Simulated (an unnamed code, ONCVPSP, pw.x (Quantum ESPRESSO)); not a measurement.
**From atom to crystal: ONCV potential for tin (Sn)**

```
Element                 : Sn (Z = 50)
Generator               : ONCVPSP 4.0.1
Type                    : optimised norm-conserving Vanderbilt (ONCV)
Functional              : LDA (Perdew-Wang 92)
Relativity              : scalar-relativistic
Frozen core             : [Kr] 4d10
Valence charge          : 4
Reference configuration : 5s2 5p1 (charge +1)
Partial waves           : 5s: rc 2.10 bohr, ncon 4, nbas 8, qcut 2.7 1/bohr, 2 projectors, debl 0.4 Ha; 5p: rc 2.20 bohr, ncon 3, nbas 6, qcut 4.1 1/bohr, 2 projectors, debl 1.1 Ha
Local potential         : polynomial inside 1.70 bohr (lpopt 4, dvloc0 2 Ha)
Core correction         : polynomial model core, fcfact 0.3
```

In the s channel the program set the typed energies aside and used -0.667, 0.250 Ha.

Atomic tests: cutoffs needed: 27 Ha and 38 Ha (the cutoffs (Ha) at which the residual kinetic energy of the hardest occupied pseudo-wave falls to 1 and 0.1 mHa per electron); ghost test: no bound ghost flagged; no localised positive-energy state flagged; largest excitation error: -217 meV (all-electron minus pseudo) for 5s1 5p0, out of 4 test configurations.

Crystal test: bcc Sn in pw.x 7.5, no spin, 12³ k-points, Fermi–Dirac smearing 0.01 Ry, cutoffs 90/360 Ry. The reference is all-electron LAPW (unnamed code) with the same functional, mesh and smearing; V0 and B0 come from Birch–Murnaghan fits to the pressures at five volumes. Errors are pseudo minus all-electron; Δ is the rms difference of the E(V) curves that follow from these fits, minima aligned, over ±6 % about the mean V0. Mesh and smearing are coarse, so the numbers serve the comparison and aren't converged zero-temperature values; the lattice is a test structure that the element need not adopt.

```json
{"V (Å³/atom)": "24.360", "P all-electron (GPa)": "2.84", "P pseudo (GPa)": "-21.26"}
{"V (Å³/atom)": "25.001", "P all-electron (GPa)": "1.08", "P pseudo (GPa)": "-20.89"}
{"V (Å³/atom)": "25.642", "P all-electron (GPa)": "-0.44", "P pseudo (GPa)": "-20.52"}
{"V (Å³/atom)": "26.283", "P all-electron (GPa)": "-1.76", "P pseudo (GPa)": "-20.14"}
{"V (Å³/atom)": "26.924", "P all-electron (GPa)": "-2.90", "P pseudo (GPa)": "-19.77"}
```

All-electron: a0 = 3.706 Å (V0 = 25.45 Å³/atom), B0 = 58.7 GPa.

Pseudopotential: mean pressure error (GPa): -20.28. The pressure does not cross zero within the volumes sampled, so no fit is given. This is a poor potential for the solid. The pseudo pressure rises with volume over the whole range, a mechanical instability.

Problem. At the middle volume, how do free energy and pressure move when the wave cutoff is lowered (ecutrho kept at four times it)?

Solution.

```
cutoff (Ry)  shift of F (meV/atom)  shift of P (GPa)
         40                  +57.4             -0.53
         54                  +47.0             -0.23
         72                  +11.2             -0.50
```

Input at the middle volume:

```
&control
  calculation='scf', prefix='x', pseudo_dir='./', outdir='./tmp', tstress=.true., disk_io='none'
/
&system
  ibrav=0, nat=1, ntyp=1, ecutwfc=90, ecutrho=360, nbnd=9,
  occupations='smearing', smearing='fd', degauss=0.01
/
&electrons
  conv_thr=1e-09, mixing_beta=0.4, electron_maxstep=70
/
ATOMIC_SPECIES
Sn 1.0 Sn.UPF
CELL_PARAMETERS angstrom
  -1.85765033 1.85765033 1.85765033
  1.85765033 -1.85765033 1.85765033
  1.85765033 1.85765033 -1.85765033
ATOMIC_POSITIONS crystal
Sn 0.0000 0.0000 0.0000
K_POINTS automatic
12 12 12 0 0 0
```

```bash
pw.x < Sn.scf.in > Sn.scf.out
```

Lines of the output:

```
Message from routine setup:
     using ibrav=0 with symmetry is DISCOURAGED, use correct ibrav instead
     lattice parameter (alat)  =       6.0803  a.u.
     unit-cell volume          =     173.0408 (a.u.)^3
     number of electrons       =         4.00
     number of Kohn-Sham states=            9
     kinetic-energy cutoff     =      90.0000  Ry
     charge density cutoff     =     360.0000  Ry
     scf convergence threshold =      1.0E-09
     Exchange-correlation= SLA  PW   NOGX NOGC
     number of k points=    72  Fermi-Dirac smearing, width (Ry)=  0.0100
     iteration #  1     ecut=    90.00 Ry     beta= 0.40
     total energy              =     -10.14959239 Ry
     estimated scf accuracy    <       0.04598583 Ry
     iteration #  2     ecut=    90.00 Ry     beta= 0.40
     total energy              =     -10.14330794 Ry
     estimated scf accuracy    <       0.01301689 Ry
     iteration #  3     ecut=    90.00 Ry     beta= 0.40
     total energy              =     -10.14446456 Ry
     estimated scf accuracy    <       0.00000964 Ry
     iteration #  4     ecut=    90.00 Ry     beta= 0.40
     total energy              =     -10.14450444 Ry
     estimated scf accuracy    <       0.00000277 Ry
     iteration #  5     ecut=    90.00 Ry     beta= 0.40
     total energy              =     -10.14450465 Ry
     estimated scf accuracy    <       0.00000062 Ry
     iteration #  6     ecut=    90.00 Ry     beta= 0.40
     the Fermi energy is     6.0349 ev
!    total energy              =     -10.14450468 Ry
     estimated scf accuracy    <          1.6E-10 Ry
     smearing contrib. (-TS)   =      -0.00241738 Ry
     The total energy is F=E-TS. E is the sum of the following terms:
     one-electron contribution =       3.53593178 Ry
     hartree contribution      =       0.04154601 Ry
     xc contribution           =      -5.42608004 Ry
     ewald contribution        =      -8.29348506 Ry
     convergence has been achieved in   6 iterations
          total   stress  (Ry/bohr**3)                   (kbar)     P=     -205.20
     Message from routine punch:
     Nothing written, as per user request (disk_io='none')
```

The run at the middle volume (72 k-points, 6 iterations) took about 31 s on one core of a shared host (Intel(R) Xeon(R) Processor @ 2.60GHz, 24 threads, 31 GiB, load 24).
